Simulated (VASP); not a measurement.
# CdSe: on-the-fly training of a machine-learned force field

CdSe, P6_3mc (no. 186), 16 atoms in the cell. PBE, machine-learned force field (on-the-fly training); PAW potentials Cd, Se (PBE set).

Atoms in the training cell: 16; Temperature the field is meant for (K): 900; Ensemble of the training: NpT, Langevin, temperature ramp.

## Input

INCAR:
```
PREC = Normal
ENCUT = 360
EDIFF = 1E-6
ISMEAR = 0
SIGMA = 0.05
ALGO = Normal
LREAL = Auto
LASPH = True
NELM = 80
NELMIN = 4
LWAVE = False
LCHARG = False
GGA = PE
KPAR = 8
IBRION = 0
NSW = 3000
POTIM = 3
TEBEG = 270
TEEND = 1170
ISYM = 0
MDALGO = 3
LANGEVIN_GAMMA = 10 10
ISIF = 3
RANDOM_SEED = 54396 0 0
LANGEVIN_GAMMA_L = 5
PMASS = 100
ML_LMLFF = True
ML_MODE = train
NWRITE = 0
ML_MCONF = 600
ML_MB = 1200
```

KPOINTS:
```
k-points
0
Gamma
  2 2 2
```

POSCAR:
```
CdSe
1.0
    8.600000000000      0.000000000000      0.000000000000
   -4.300000000000      7.447818472600      0.000000000000
    0.000000000000      0.000000000000      7.020000000000
Cd Se
8 8
Direct
    0.322403911571      0.155997563959      0.497877251093
    0.340842696156      0.675818714572      0.500937661533
    0.826316539324      0.160344436608      0.506399536502
    0.845837515875      0.668864105570      0.489458729367
    0.166426012504      0.346223167610      0.001734037953
    0.154244874540      0.832659072563     -0.009942102337
    0.660310584827      0.329401933957     -0.006096695484
    0.670273334745      0.832825109539     -0.005037874000
    0.339533949659      0.173352022669      0.870957065202
    0.327591717883      0.658765716600      0.883520040813
    0.824420729982      0.166833349454      0.884676190247
    0.826988972364      0.658224517998      0.881613757859
    0.153593929139      0.322415703617      0.386921245577
    0.163640997980      0.842761297519      0.391124680819
    0.653824552532      0.335525617251      0.375583618568
    0.667073049131      0.833684834825      0.368004873605
```

Commands:
```
cat potpaw_PBE.64/Cd/POTCAR potpaw_PBE.64/Se/POTCAR > POTCAR
# POSCAR: the crystal's sites, moved at random by about 0.06 A along each axis
mpirun -np 8 vasp_std > vasp.out
cp ML_ABN ../ML_AB.train
cp ML_FFN ../ML_FF.train
```

## Result

- MD steps with a DFT calculation: 257
- MD steps: 3000
- Force error on the training data while learning (meV/Å): 24.5
- Energy error on the training data while learning (meV/atom): 0.995
- Last threshold of the force error (eV/Å): 0.0268

Errors on the training data as learning went on:

| MD step | Energy (meV/atom) | Forces (meV/Å) | Stress (kbar) |
|---|---|---|---|
| 1 | 0.672 | 72.5 | 4.65 |
| 8 | 0.069 | 12.8 | 0.11 |
| 24 | 0.080 | 11.4 | 0.13 |
| 199 | 0.159 | 12.1 | 0.27 |
| 557 | 0.270 | 14.0 | 0.30 |
| 945 | 0.261 | 15.0 | 0.32 |
| 1221 | 0.309 | 16.0 | 0.32 |
| 1440 | 0.332 | 16.8 | 0.33 |
| 1704 | 0.460 | 18.8 | 0.37 |
| 2315 | 0.514 | 20.1 | 0.41 |
| 2634 | 0.599 | 21.3 | 0.44 |
| 2663 | 0.661 | 21.9 | 0.44 |
| 2795 | 0.790 | 22.9 | 0.44 |
| 3000 | 0.995 | 24.5 | 0.49 |

DFT calculations in each fifth of the run: 66, 46, 58, 24, 63.

ML_LOGFILE:
```
ML_LOGFILE 0.2.5

* MEMORY INFORMATION ********************

Estimated memory consumption for ML force field generation (MB):

Persistent allocations for force field  :    139.8
|
|-- CMAT for basis  :     25.3
|-- SINV for basis  :      6.3
|-- FMAT for basis  :     84.5
|-- DESC for basis  :      3.0
|-- DESC product matrix  :      3.2

Persistent allocations for ab initio data     :      1.0
|
|-- Ab initio data  :      0.9
|-- Ab initio data (new)  :      0.0

Temporary allocations for sparsification  :     44.0
|
|-- SVD matrices  :     43.9

Other temporary allocations  :     17.1
|
|-- Descriptors  :      3.2
|-- Regression  :     10.7
|-- Prediction  :      3.1

Total memory consumption  :    207.9

********************

* MACHINE LEARNING SETTINGS ********************

General settings
------------------------------------------------------------
Machine learning operation mode in strings (supertag)  :         train (I) ML_MODE
Machine learning operation mode  :             0     ML_ISTART
Machine learning force field type  :        kernel     ML_TYPE
Controls the verbosity of the output at each MD step when machine learning is used  :             1     ML_OUTPUT_MODE
[... 437 lines left out ...]

Program part                                         system clock (sec)       cpu time (sec)
---------------------------------------------------|--------------------|-------------------
Setup (file I/O, parameters,...)                   |              0.389 |              0.328
Descriptor and design matrix                       |             27.487 |             27.013
Sparsification of configurations                   |             11.837 |             11.616
Regression                                         |             17.919 |             17.624
Prediction                                         |             61.822 |             60.859
---------------------------------------------------|--------------------|-------------------
TOTAL                                              |            119.454 |            117.440

********************
```

Limits: These errors are on the data that the field was fitted to, not on fresh structures.

VASP 6.6.1 took 4110 s on 8 cores (Intel Xeon Platinum 8488C (Sapphire Rapids)), a shared host.
